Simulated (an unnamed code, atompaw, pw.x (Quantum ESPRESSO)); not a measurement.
# From atom to crystal: PAW (atompaw) potential for lithium

- Element: lithium
- Generator: atompaw 4.2.0.5
- Type: PAW
- Functional: PBE
- Relativity: scalar-relativistic
- Frozen core: [He]
- Valence charge: 1
- Reference configuration: 2s1 2p0
- Partial waves: 2s (bound): rc 3.00 bohr; 2s channel at 0.65 Ry: rc 3.00 bohr; 2p (bound, empty): rc 3.00 bohr; 2p channel at 0.45 Ry: rc 3.00 bohr; 3d channel at 0.35 Ry: rc 3.00 bohr; 3d channel at 2.9 Ry: rc 3.00 bohr
- Local potential: bessel scheme, radius 2.75 bohr
- Core correction: smooth core density matched at 2.75 bohr
- Augmentation charge: sinc compensation charge, radius 2.15 bohr; PAW radius 3.00 bohr; waves and projectors: custom polynom2 7 10 vanderbiltortho

Crystal test: diamond Li in pw.x 7.5, no spin, 8³ k-points, Fermi–Dirac smearing 0.01 Ry, cutoffs 40/400 Ry. The reference is all-electron LAPW (unnamed code) with the same functional, mesh and smearing; V0 and B0 come from Birch–Murnaghan fits to the pressures at five volumes. Errors are pseudo minus all-electron; Δ is the rms difference of the E(V) curves that follow from these fits, minima aligned, over ±6 % about the mean V0. Mesh and smearing are coarse, so the numbers serve the comparison and aren't converged zero-temperature values; the lattice is a test structure that the element need not adopt.

All-electron: a0 = 5.932 Å (V0 = 26.09 Å³/atom), B0 = 5.4 GPa.

**Question.** How far does the potential miss the all-electron equation of state?

**Answer.** mean pressure error (GPa): +0.08; a0 (Å): 5.959; a0 error (%): +0.47; B0 error (%): +5.8; Δ (meV/atom): 0.5. The largest radius (3.00 bohr) exceeds half the bond length (2.43 bohr), so the spheres overlap, which is one possible source of error among others. This is a poor potential for the solid.

```
V (Å³/atom)  P all-electron (GPa)  P pseudo (GPa)
     24.857                  0.28            0.39
     25.511                  0.12            0.22
     26.165                 -0.02            0.06
     26.819                 -0.14           -0.07
     27.473                 -0.26           -0.20
```

**Question.** At the middle volume, how do free energy and pressure move when the wave cutoff is lowered (ecutrho held at 400 Ry)?

**Answer.**

```json
{"cutoff (Ry)": "18", "shift of F (meV/atom)": "+0.6", "shift of P (GPa)": "+0.00"}
{"cutoff (Ry)": "24", "shift of F (meV/atom)": "+0.4", "shift of P (GPa)": "-0.00"}
{"cutoff (Ry)": "32", "shift of F (meV/atom)": "+0.1", "shift of P (GPa)": "+0.00"}
```

The run at the middle volume (29 k-points, 18 iterations) took about 18 s on one core of a shared host (Intel(R) Xeon(R) 6975P-C, 192 threads, 378 GiB, load 80).
